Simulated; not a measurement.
CsBr in the zincblende structure, relaxed with r2SCAN, was run under altered settings. All numbers are computed, without spin polarisation but where a row says otherwise.

```
Cs Br
1.0
     0.00000    4.09177    4.09177
     4.09177    0.00000    4.09177
     4.09177    4.09177    0.00000
Cs Br
1 1
Cartesian
  0.0000 0.0000 0.0000
  2.0459 2.0459 2.0459
```

The base run's other keys:
```yaml
kpoints:
  mp_grid: { grid: [2, 2, 2] }
hamiltonian:
  xc: hse06
scf:
  occupations: { method: fixed }
  n_extra_bands: 4
```

It takes 11 iterations with 2733 plane waves at 420 eV and 3 k points, and leaves a mean stress of -0.01 GPa. The gap over this mesh is 5.028 eV. It ran on 4 threads of Intel(R) Xeon(R) Platinum 8259CL CPU @ 2.50GHz (Skylake/Cascade Lake) (shared host).

Outcomes, with energy and stress as changes against the base:
```csv
setting,outcome,ΔF (meV/atom),Δ mean stress (GPa),gap on the mesh (eV),iterations,wall time
"PBE hybrid, exx coeff 0.1, unscreened",converged,–,0.0,4.675,9,5 s
"PBE hybrid, exx coeff 0.05, omega 0.1 1/Å",converged,–,+0.1,4.239,9,6.1 s
"PBE hybrid, exx coeff 0.1, omega 0.1 1/Å",converged,–,0.0,4.521,9,6.5 s
"PBE hybrid, exx coeff 0.15, omega 0.1 1/Å",converged,–,0.0,4.806,9,5.5 s
basis.xc_grid: 1,converged,0.0,0.0,5.028,11,6.5 s
```
A dash marks a value that wasn't obtained or can't be compared. Stress is positive in compression. The base took 6.6 s. The base's mesh is coarse for a hybrid, so its own values aren't converged.

- PBE hybrid, exx coeff 0.1, unscreened. That is 10 % exact exchange, at all ranges, against HSE06's 25 % screened at 0.208 1/Å. The mean stress moves by 0.0 GPa and the gap on the mesh by -0.353 eV (to 4.675). Totals of different functionals aren't comparable.
- PBE hybrid, exx coeff 0.05, omega 0.1 1/Å. That is 5 % exact exchange, screened with ω = 0.1 1/Å, against HSE06's 25 % screened at 0.208 1/Å. The mean stress moves by +0.1 GPa and the gap on the mesh by -0.789 eV (to 4.239). Totals of different functionals aren't comparable. The program warns that on this mesh the truncation of the exchange isn't bounded, so part of the change can be an error of the mesh.
- PBE hybrid, exx coeff 0.1, omega 0.1 1/Å. That is 10 % exact exchange, screened with ω = 0.1 1/Å, against HSE06's 25 % screened at 0.208 1/Å. The mean stress moves by 0.0 GPa and the gap on the mesh by -0.507 eV (to 4.521). Totals of different functionals aren't comparable. The program warns that on this mesh the truncation of the exchange isn't bounded, so part of the change can be an error of the mesh.
- PBE hybrid, exx coeff 0.15, omega 0.1 1/Å. That is 15 % exact exchange, screened with ω = 0.1 1/Å, against HSE06's 25 % screened at 0.208 1/Å. The mean stress moves by 0.0 GPa and the gap on the mesh by -0.222 eV (to 4.806). Totals of different functionals aren't comparable. The program warns that on this mesh the truncation of the exchange isn't bounded, so part of the change can be an error of the mesh.

Within 1 meV an atom, 0.1 GPa and 0.005 eV of the base stay: basis.xc_grid: 1.

Spin-orbit coupling is left out.

The program warns that its thresholds are loose for a hybrid's stress.

The meshes of the hybrids are coarse, so their gaps aren't converged to the digits shown.
